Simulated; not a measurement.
Theory: DFT PBE, scalar-relativistic, plane waves, PAW. All cells share a 420 eV cutoff and Γ-centred k meshes spaced at most about 0.3 Å⁻¹ (about 0.25 or finer for metals, 2π included). No spin polarisation.

Each guess is relaxed in cell and atoms at zero pressure, on a coarse mesh first where it starts far from rest and then on a converged one. The steps can't lower the symmetry of the start, but it can rise. Energies are static (0 K, no zero-point motion).

Two unrelaxed guesses for In3GaN2:

A.

Space group I4/mmm (No. 139). a = 6.039 Å, b = 6.039 Å, c = 6.676 Å, α = 90.00°, β = 90.00°, γ = 90.00°
```tsv
atom	site	symmetry	x	y	z
In	2a	4/mmm	0.0000	0.0000	0.0000
In	4c	mmm.	0.0000	0.5000	0.0000
Ga	2b	4/mmm	0.0000	0.0000	0.5000
N	4d	-4m2	0.0000	0.5000	0.2500
```

B.

Space group P-3m1 (No. 164). a = 5.592 Å, b = 5.592 Å, c = 4.763 Å, α = 90.00°, β = 90.00°, γ = 120.00°
| atom | site | symmetry | x | y | z |
| --- | --- | --- | --- | --- | --- |
| In | 3e | .2/m. | 0.0000 | 0.5000 | 0.0000 |
| Ga | 1b | -3m. | 0.0000 | 0.0000 | 0.5000 |
| N | 2d | 3m. | 0.3333 | 0.6667 | 0.6837 |

Question: Where do they end, and which end is lower?

Answer: B ends lower, by 0.42 eV/atom. A: I4/mmm at 20.3 Å³/atom → I4/mmm at 25.7 Å³/atom; B: P-3m1 at 21.5 Å³/atom → P6/mmm at 17.9 Å³/atom. Counting N atoms around Ga and In (those within 1.25 times the shortest such distance or 1.15 times the sum of covalent radii; the shortest distance is added where it is long for a bond; a slash parts the counts of unlike sites), the end of A has In 2/8 from 3.7 Å, Ga 8 from 3.7 Å and the end of B has In 4, Ga 6 from 3.6 Å. End of A. Conventional cell: a = 6.190 Å, c = 8.062 Å. In on a site of symmetry 4/mmm is surrounded by 4 In at 3.10 Å; around Ga lie 4 In at 3.10 Å; N is surrounded by 2 In at 2.02 Å; 1 more site not described. End of B. Conventional cell: a = 6.281 Å, c = 3.150 Å. In has 4 N at 2.40 Å, 6 In at 3.14–3.15 Å and 4 Ga at 3.51 Å; around Ga lie 2 Ga at 3.15 Å and 12 In at 3.51 Å; N is surrounded by 6 In at 2.40 Å.

Ends held by symmetry can be saddle points. Neither end is the lowest form computed: that has space group P-6m2 (No. 187) and lies 0.32 eV/atom below the better end. Even the lowest of the cells shown lies +0.67 eV/atom against the elements. Some types were kept out of the candidates beforehand, so the set may lack a known form.
